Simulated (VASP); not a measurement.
A run of VASP 6.6.1 is set up as follows.

INCAR

```
  PREC = Accurate
  ENCUT = 400
  EDIFF = 1E-6
  ISMEAR = 0
  SIGMA = 0.01
  LREAL = F
  LASPH = T
  NELM = 60
  ALGO = Fast
  ISIF = 2
  LWAVE = F
  LCHARG = F
  GGA = PE
  ISYM = 0
```

KPOINTS

```
regular mesh
0
Gamma
  1 1 1
```

File POSCAR:

```
HO                                      
1.0
   12.9224456750      0.0000000000      0.0000000000
    0.0000000000     13.4224456750      0.0000000000
    0.0000000000      0.0000000000     13.9224456750
  O               H             
     2     2
Selective dynamics
Direct
     0.5001445393000026    0.5246140216000015    0.5468873717999969   F   F   F
     0.4997889838677629    0.4795039398155161    0.4499038627695345   T   T   T
     0.4987949522625432    0.4631008201905668    0.5844988928710007   T   T   T
     0.5011787431569396    0.5410030538224904    0.4122972014831529   T   T   T
```

Potentials or basis: VASP PAW PBE potentials, release 64 (O, H).

Run with:

```bash
$ cat potpaw_PBE.64/O/POTCAR potpaw_PBE.64/H/POTCAR > POTCAR
$ mpirun -np 4 vasp_gam > vasp.out
```

Problem. Predict the largest force.

Solution. 0.024 eV/Å.

Problem. Predict the gap between the frontier levels.

Solution. 4.03 eV.

Forces on the atoms (eV/Å):
```
O    0.000  0.003  0.024
O    0.000 -0.010 -0.019
H    0.000  0.003  0.001
H    0.000  0.004 -0.005
```

 Expect the measured gap to be larger: semilocal functionals such as PBE lack the derivative discontinuity.

Run time: the PBE single point behind this (4 atoms in its input) needed 24 s on 4 MPI ranks of Intel Xeon 6975P-C (Granite Rapids). The host was shared with other jobs.
